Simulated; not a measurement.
ZrSe2, CdI2 type, relaxed with r2SCAN+rVV10 in a PAW code. Space group P-3m1 (No. 164), trigonal; conventional cell a = 3.788 Å, c = 6.180 Å, 25.60 Å³ an atom. Zr has 6 Se at 2.69 Å; Se has 3 Zr at 2.69 Å.

The axes x, y and z are those of this cell:
```
CELL_PARAMETERS angstrom
3.78811 0.00000 0.00000
-1.89406 3.28060 0.00000
0.00000 0.00000 6.18006
ATOMIC_POSITIONS crystal
Zr 0.00000 0.00000 0.00000
Se 0.33333 0.66667 0.25381
Se 0.66667 0.33333 0.74619
```

Unstrained: With PBE the valence top lies at k = (-0.047, 0.021, 0) and the conduction bottom at L, 0.306 eV higher; the smallest vertical gap, at Γ, is 1.052 eV. r2SCAN gives an indirect gap of 0.608 eV, from k = (-0.047, 0.021, 0) to L; the least direct gap is 1.348 eV at Γ. With HSE06 the valence top lies at k = (-0.047, 0.021, 0) and the conduction bottom at L, 0.953 eV higher; the smallest vertical gap, at Γ, is 1.793 eV. Meshes: PBE 12×12×4, r2SCAN 12×12×4, HSE06 6×6×4. Strains are changes of length per length, and xy shears are angles. After each strain the atoms were relaxed again with r2SCAN+rVV10 within the symmetry that the strain leaves, so tilts or polar shifts that break it weren't tested; points keep the names that they have in the unstrained zone. Calculated for a static, non-magnetic cell.

(1) For epitaxial +1.5 % in the xy plane, how far does the free direction move, and what happens to the gap?

(2) Apply uniaxial -4.0 % along x, other directions held. How far does the gap move, against the unstrained cell?

(3) Apply epitaxial +3.0 % in the xy plane, free normal strain -1.50 %. How far does the gap move, against the unstrained cell?

(4) Estimate what uniaxial +1.5 % along z, other directions held does to the gap.

(5) Estimate what xy shear, engineering strain (angle) +5.0 % does to the gap.

(6) Order the strained cells by their HSE06 gap, smallest first.
A. epitaxial +1.5 % in the xy plane
B. xy shear, engineering strain (angle) +5.0 %
C. uniaxial -4.0 % along x, other directions held
D. uniaxial +1.5 % along z, other directions held
E. epitaxial +3.0 % in the xy plane

Answers

(1) The normal strain at zero normal stress is -0.75 %, 0.50 of the in-plane strain with the sign turned. PBE: the gap goes from 0.306 to 0.347 eV (+0.041 eV); the edges go from (-0.047, 0.021, 0) → L to Γ → L. r2SCAN: the gap goes from 0.608 to 0.647 eV (+0.039 eV); the edges go from (-0.047, 0.021, 0) → L to Γ → L. HSE06: the gap goes from 0.953 to 1.004 eV (+0.051 eV); the edges go from (-0.047, 0.021, 0) → L to Γ → L.

(2) PBE: gap 0.31 before, none (overlap 0.15) after (eV); it has closed. r2SCAN: the gap goes from 0.608 to 0.138 eV (-0.470 eV); the L points, equivalent before, split by 134 meV, and the conduction bottom lies at those like (0, 1/2, 1/2); the edges go from (-0.047, 0.021, 0) → L to Γ → L; so small a gap is at the limit of these settings. HSE06: the gap goes from 0.953 to 0.429 eV (-0.524 eV); the L points, equivalent before, split by 146 meV, and the conduction bottom lies at those like (0, 1/2, 1/2); the edges go from (-0.047, 0.021, 0) → L to Γ → L.

(3) PBE: the gap goes from 0.306 to 0.389 eV (+0.083 eV); the edges go from (-0.047, 0.021, 0) → L to Γ → L. r2SCAN: the gap goes from 0.608 to 0.687 eV (+0.079 eV); the edges go from (-0.047, 0.021, 0) → L to Γ → L. HSE06: the gap goes from 0.953 to 1.057 eV (+0.104 eV); the edges go from (-0.047, 0.021, 0) → L to Γ → L.

(4) PBE: the gap goes from 0.306 to 0.355 eV (+0.049 eV); the edges go from (-0.047, 0.021, 0) → L to Γ → L. r2SCAN: the gap goes from 0.608 to 0.672 eV (+0.064 eV); the edges go from (-0.047, 0.021, 0) → L to Γ → L. HSE06: the gap goes from 0.953 to 1.007 eV (+0.054 eV); the edges go from (-0.047, 0.021, 0) → L to Γ → L.

(5) PBE: the gap goes from 0.306 to 0.118 eV (-0.188 eV); the edges go from (-0.047, 0.021, 0) → L to Γ → L; so small a gap is at the limit of these settings. r2SCAN: the gap goes from 0.608 to 0.420 eV (-0.188 eV); the edges go from (-0.047, 0.021, 0) → L to Γ → L. HSE06: the gap goes from 0.953 to 0.739 eV (-0.214 eV); the edges go from (-0.047, 0.021, 0) → L to Γ → L.

(6) C (0.43 eV), B (0.74 eV), A (1.00 eV), D (1.01 eV), E (1.06 eV).

Spin-orbit coupling is left out.

Where bands overlap the cell is a metal at that level, and these k meshes limit energies, forces and stress. Overlaps of a few tenths of an eV in semilocal functionals can be an artefact that a hybrid or GW lifts.

Where an edge lies off the special points, it is a point of the mesh or the k point where a search put PBE's edge or least direct gap, reused for the other functionals, whose own edges may lie a little apart.

Coordinates of k points refer to the reciprocal vectors of the primitive cell of the runs.

The meshes of the hybrids are coarse, so their gaps aren't converged to the digits shown.

Wall time of the runs with 3 atoms in the input: PBE single point (6 runs), 1.9 to 6.8 s each; r2SCAN single point (6 runs), 4.6 to 16 s each; HSE06 single point (6 runs), 61 to 92 s each. They ran on 4 threads of Arm Neoverse V2. Launch command: `dft run input.yaml --threads 4 --pin off --max-ram 4608MiB --backend cpu --events-out ev --progress --plain --runs-dir out`. This isn't a like-for-like benchmark. The hosts were shared, and the program was a development build.
